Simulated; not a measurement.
# ZnSe (P6_3mc): how far a G0W0 gap depends on its settings, part 3 of 3

unnamed code, plane waves. Earlier steps stand in the parts before.

### Step 5. Starting from HSE06

input.yaml reads:

```yaml
crystal:
  lattice:
    - [3.9997796084, 0.0, 0.0]
    - [-1.9998898042, 3.4639107504, 0.0]
    - [0.0, 0.0, 6.5694959689]
  atoms:
    - { symbol: Zn, position: [0.3333333333, 0.6666666667, 0.000465413] }
    - { symbol: Zn, position: [0.6666666667, 0.3333333333, 0.500465413] }
    - { symbol: Se, position: [0.3333333333, 0.6666666667, 0.374534587] }
    - { symbol: Se, position: [0.6666666667, 0.3333333333, 0.874534587] }
kpoints:
  mp_grid: { grid: [6, 6, 2] }
hamiltonian:
  xc: hse06
scf:
  occupations: { method: fixed }
gw:
  n_empty_bands: 342
  ecut_chi: 140
  qp_bands: [v2, c2]
  qp_kpoints: band_edges
  screening: { model: contour_deformation }
```

Launch:

```bash
> dft run input.yaml --threads 2 --pin off --max-ram 3686MiB --backend cpu --events-out ev --progress --plain --runs-dir out
```

Log:

```text
Warning: RAYON_NUM_THREADS=2 ignored (pool sized by the plan → 2); use --threads N
Engine: dft, aarch64-unknown-linux-gnu
Pseudopotentials: kind: paw
Pseudopotential: Zn, paw, valence charge 12, recommended cutoff 420 eV (normal), Zn.paw
Pseudopotential: Se, paw, valence charge 16, recommended cutoff 420 eV (normal), Se.paw
Functional definition: HSE06
  parameter a = 0.25
  parameter omega = 0.11/bohr
  exchange = pbe_x - a*pbe_x_sr(omega) + a*exact_x_sr(omega)
  correlation = pbe_c
davidson cushion auto → on  (no smearing: the cushion is to keep the highest requested band from converging to the state above it; pin scf.eigensolver.cushion to override)
Crystal: 4 atoms, lattice volume = 91.020 Å³
Basis set: ecut = 420 eV, 1785 PW (Γ)
Bands: 34, of which v1, the nominal top of the filled ones, is band 28 counted from 1 (27 counted from 0)
Symmetry: 12 space group operations
Space group: P63mc (ITA 186), of the structure as read, at distance tolerance 4.5e-5 Å
k-points: 14 of 72
Non-local potential: Zn, projectors of the file, l = 0: 2, l = 1: 2, l = 2: 3, l = 3: 1
Non-local potential: Se, projectors of the file, l = 0: 2, l = 1: 2, l = 2: 3, l = 3: 1
PAW form: soft (Blöchl's): semilocal exchange-correlation on the pseudo side does not see the compensation charge
PAW frozen core: Zn, regenerated for the run's functional, and the local potential with it (the file was generated under x = pbe(κ = 0.804, μ = 0.2195149727645171), c = pbe(β = 0.06672455060314922))
PAW frozen core: Se, regenerated for the run's functional, and the local potential with it (the file was generated under x = pbe(κ = 0.804, μ = 0.2195149727645171), c = pbe(β = 0.06672455060314922))
PAW one-centre angular grid: Zn, 590 points (default); XC on 64 Gauss nodes
PAW one-centre angular grid: Se, 590 points (default); XC on 64 Gauss nodes
Initial density: superposition of atomic densities (neutral atoms: chi_scale 0, normalization atom), corrected by the library's trained network
Initial wavefunctions: pseudopotential atomic-orbital guess
Functional: x = pbe(κ = 0.804, μ = 0.2195149727645171), c = pbe(β = 0.06672455060314922), warm-up for x = pbe(κ = 0.804, μ = 0.2195149727645171) + 0.25 (exact − pbe) at short range (hse, ω = 0.20786987370883472 Å⁻¹), c = pbe(β = 0.06672455060314922); HSE06 as pw.x's `hse` composes it (authors' and Libxc's form: `xc: wpbeh`)
SCF iter   1: F=—  HF=-17579.034474 eV  |F-HF|=—  |Δ(HF+E_count)|=         —  Δρ=1.63e-3  dr2=2.51e-3  ethr=1.77e-3  ⟨swp⟩=9.2  Hψ=2198  notcnv=0
preconditioner: auto → none  [insulator: Δε(μ)=1.333 eV  Ē_g=11.208 eV  n_scr=22 (ndim 8)  ℏωp=23.4 eV  f_vac=0.114]
SCF iter   2: F=—  HF=-17579.033949 eV  |F-HF|=—  |Δ(HF+E_count)|=   5.25e-4  Δρ=1.32e-3  dr2=1.09e-3  ethr=4.48e-6  ⟨swp⟩=4.6  Hψ=1811  notcnv=0  defer=2
iter 3 solved again at ethr=2.10e-8 eV; its pass at ethr=1.95e-6 eV (dr2=1.18e-5 eV) is discarded
SCF iter   3: F=-17579.033528 eV  HF=-17579.033490 eV  |F-HF|=3.77e-5  |Δ(HF+E_count)|=   4.59e-4  Δρ=1.62e-4  dr2=1.18e-5  ethr=2.10e-8  ⟨swp⟩=3.0  Hψ=2591  notcnv=0
SCF 1 stopped early in 3 iterations: F = -17579.033528 eV  dr2 = 1.18e-5
Initial density: handed on by an earlier stage of this run
Initial wavefunctions: those handed on with the density
Functional: x = pbe(κ = 0.804, μ = 0.2195149727645171) + 0.25 (exact − pbe) at short range (hse, ω = 0.20786987370883472 Å⁻¹), c = pbe(β = 0.06672455060314922); HSE06 as pw.x's `hse` composes it (authors' and Libxc's form: `xc: wpbeh`)
Exchange kernel: α = 0.2500, screened, ω = 0.2079 Å⁻¹, Wigner–Seitz truncation, v(0) = 1032.0247 eV·Å³, q-mesh 6×6×2, nearest image of the exchange supercell L = 13.14 Å, pair-density grid 20×20×30, without the augmentation charges, whose exchange is taken in its separable form by FFT convolution over the k-point mesh (sized by the pseudopotential files, 24×24×45 at the most), smooth part of the exact exchange by density-matrix convolution
Frozen-core exchange: fock
SCF iter   1: F=—  HF=-17582.393287 eV  |F-HF|=—  |Δ(HF+E_count)|=         —  Δρ=2.01e-2  dr2=1.88e-1  ethr=2.10e-7  ⟨swp⟩=8.0  Hψ=2825  notcnv=0
preconditioner: auto → none  [insulator: Δε(μ)=2.405 eV  Ē_g=13.681 eV  n_scr=22 (ndim 8)  ℏωp=23.4 eV  f_vac=0.112]
SCF iter   2: F=—  HF=-17582.331757 eV  |F-HF|=—  |Δ(HF+E_count)|=   6.15e-2  Δρ=2.84e-3  dr2=1.07e-2  ethr=2.10e-7  ⟨swp⟩=5.1  Hψ=2297  notcnv=0
SCF iter   3: F=—  HF=-17582.342809 eV  |F-HF|=—  |Δ(HF+E_count)|=   1.11e-2  Δρ=4.41e-3  dr2=8.11e-3  ethr=2.10e-7  ⟨swp⟩=5.0  Hψ=2159  notcnv=0
SCF iter   4: F=—  HF=-17582.342050 eV  |F-HF|=—  |Δ(HF+E_count)|=   7.58e-4  Δρ=1.79e-3  dr2=1.31e-3  ethr=2.10e-7  ⟨swp⟩=4.0  Hψ=1667  notcnv=0
SCF iter   5: F=—  HF=-17582.344065 eV  |F-HF|=—  |Δ(HF+E_count)|=   2.01e-3  Δρ=8.17e-4  dr2=3.10e-4  ethr=2.10e-7  ⟨swp⟩=4.0  Hψ=1700  notcnv=0
SCF iter   6: F=-17582.343900 eV  HF=-17582.343901 eV  |F-HF|=3.84e-7  |Δ(HF+E_count)|=   1.64e-4  Δρ=1.79e-5  dr2=1.28e-5  ethr=2.10e-7  ⟨swp⟩=4.0  Hψ=1523  notcnv=0
SCF 2 stopped early in 6 iterations: F = -17582.343900 eV  dr2 = 1.28e-5
hybrid outer 1: dexx = +2.536e-2 eV, tail = 1.62e-4 eV
Exchange kernel: α = 0.2500, screened, ω = 0.2079 Å⁻¹, Wigner–Seitz truncation, v(0) = 1032.0247 eV·Å³, q-mesh 6×6×2, nearest image of the exchange supercell L = 13.14 Å, pair-density grid 20×20×30, without the augmentation charges, whose exchange is taken in its separable form by FFT convolution over the k-point mesh (sized by the pseudopotential files, 24×24×45 at the most), smooth part of the exact exchange by density-matrix convolution
Frozen-core exchange: fock
SCF iter   1: F=—  HF=-17582.343168 eV  |F-HF|=—  |Δ(HF+E_count)|=         —  Δρ=9.85e-5  dr2=4.99e-6  ethr=1.45e-6  ⟨swp⟩=3.0  Hψ=1077  notcnv=0
preconditioner: auto → none  [insulator: Δε(μ)=2.462 eV  Ē_g=13.411 eV  n_scr=22 (ndim 8)  ℏωp=23.4 eV  f_vac=0.115]
iter 2 solved again at ethr=4.78e-10 eV; its pass at ethr=8.47e-9 eV (dr2=2.68e-7 eV) is discarded
SCF iter   2: F=—  HF=-17582.343169 eV  |F-HF|=—  |Δ(HF+E_count)|=   6.17e-7  Δρ=2.83e-5  dr2=5.21e-7  ethr=4.78e-10  ⟨swp⟩=2.0  Hψ=2894  notcnv=0
SCF iter   3: F=—  HF=-17582.343171 eV  |F-HF|=—  |Δ(HF+E_count)|=   1.91e-6  Δρ=2.27e-5  dr2=2.48e-7  ethr=4.78e-10  ⟨swp⟩=4.4  Hψ=1693  notcnv=0
SCF iter   4: F=-17582.343171 eV  HF=-17582.343171 eV  |F-HF|=2.70e-9  |Δ(HF+E_count)|=   5.77e-8  Δρ=7.33e-6  dr2=8.30e-8  ethr=4.15e-10  ⟨swp⟩=3.0  Hψ=1087  notcnv=0
SCF 3 converged in 4 iterations: F = -17582.343171 eV  dr2 = 8.30e-8
hybrid outer 2: dexx = +2.042e-6 eV, tail = 2.37e-7 eV, Δε = 3.87e-3 eV (about 2.46e-4 eV left of the loop's levels)
NSCF: frozen V_eff on 14 k-points
Exchange-term sweep: 0 of 14 (spin, k) points
Exchange-term sweep: 1 of 14 (spin, k) points
Exchange-term sweep: 2 of 14 (spin, k) points
Exchange-term sweep: 3 of 14 (spin, k) points
Exchange-term sweep: 4 of 14 (spin, k) points
Exchange-term sweep: 5 of 14 (spin, k) points
Exchange-term sweep: 6 of 14 (spin, k) points
Exchange-term sweep: 7 of 14 (spin, k) points
Exchange-term sweep: 8 of 14 (spin, k) points
Exchange-term sweep: 9 of 14 (spin, k) points
Exchange-term sweep: 10 of 14 (spin, k) points
Exchange-term sweep: 11 of 14 (spin, k) points
Exchange-term sweep: 12 of 14 (spin, k) points
Exchange-term sweep: 13 of 14 (spin, k) points
Exchange-term sweep: 14 of 14 (spin, k) points
G₀W₀ screening: q 1/14
G₀W₀ screening: q 2/14 (q-point 11)
G₀W₀ screening: q 3/14 (q-point 12)
G₀W₀ screening: q 4/14 (q-point 3)
```

Run time: 7.1 min. Hardware: 2 threads of Arm Neoverse V2, shared host.

The run was cut off at its time limit, and its values are not used.

### Step 6. Results

What follows sums up all 3 parts.

| start | potentials | frequencies | empty bands | cutoff (eV) | mesh | Kohn-Sham gap (eV) | G0W0 gap (eV) |
| --- | --- | --- | --- | --- | --- | --- | --- |
| PBE | PAW | full | 147 | 80 | 6×6×2 | 1.33 | 2.46 |
| PBE | PAW | full | 342 | 140 | 6×6×2 | 1.33 | 2.39 |

Gaps are those on each run's own mesh. Runs that failed or were set aside have no row.

**Reading.** With bands and cutoff raised together, from 147 bands at 80 eV to 342 at 140 eV, the gap moves by -0.06 eV; the steps shown don't fix a limit.
